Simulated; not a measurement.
**LaHg2 (AlB2 type): a single-point run**

Aim: a sound single-point run of LaHg2 (AlB2 type). The structure is shown as the input types it.

Computed with an electronic-structure code (DFT PBEsol, scalar-relativistic, plane waves, PAW, unless a step's input says otherwise).

1 further run of the same task is left out (it didn't finish).

## (1) The system as given

The structure is hexagonal, space group P6/mmm (No. 191). The conventional cell has a = 5.003 Å, b = 5.003 Å, c = 3.475 Å, α = 90.00°, β = 90.00°, γ = 120.00°. Around La (site symmetry 6/mmm) lie 12 Hg at 3.37 Å and 2 La at 3.48 Å. Hg (site symmetry -6m2) is surrounded by 3 Hg at 2.89 Å.

Coordinates:

```cif
data_structure
_symmetry_space_group_name_H-M 'P6/mmm'
_symmetry_Int_Tables_number 191
_cell_length_a 5.0031
_cell_length_b 5.0031
_cell_length_c 3.4752
_cell_angle_alpha 90.000
_cell_angle_beta 90.000
_cell_angle_gamma 120.000
_cell_volume 75.33
loop_
_atom_site_label
_atom_site_type_symbol
_atom_site_symmetry_multiplicity
_atom_site_Wyckoff_symbol
_atom_site_fract_x
_atom_site_fract_y
_atom_site_fract_z
_atom_site_occupancy
La1 La 1 a 0.00000 0.00000 0.00000 1
Hg1 Hg 2 d 0.33333 0.66667 0.50000 1
```

## (2) The calculation

Contents of input.yaml:

```yaml
crystal:
  lattice:
    - [5.003085035371, 0.0, 0.0]
    - [-2.501542517686, 4.332798737925, 0.0]
    - [0.0, 0.0, 3.4751506671]
  atoms:
    - { symbol: La, position: [0.0, 0.0, 0.0] }
    - { symbol: Hg, position: [0.3333333333333, 0.6666666666667, 0.5] }
    - { symbol: Hg, position: [0.6666666666667, 0.3333333333333, 0.5] }
basis:
  ecutwfc: "80 eV"
  ecutrho_ratio: 4
kpoints:
  mp_grid: { grid: [8, 8, 8] }
hamiltonian:
  xc: pbesol
scf:
  occupations: { method: gaussian, width: 0.05 }
  max_iter: 75
output:
  forces: true
  stress: true
```

On the command line:

```sh
$ dft run input.yaml --threads 4 --pin off --max-ram 4096MiB --backend cpu --events-out ev --progress --plain --runs-dir out
```

Q: Will this input give a usable result? If not, why, and what should change?

The run converged and reported no error, with warnings (cutoff below recommended). It gives a pressure of -60 GPa, which is large.

Look at the input: basis.ecutwfc is 80 eV. The basis cutoff is far too low: the plane waves can't represent the orbitals near the cores. The potentials' recommended cutoff is 420 eV.

To check: set basis.ecutwfc to 420.

Of two timed runs behind this (inputs of 3 atoms), the shorter took 1 s of wall time and the longer 16 s, on 4 threads of Arm Neoverse N1. For example: PBEsol single point, 16 s. The hosts were shared with other jobs. The program was a development build.
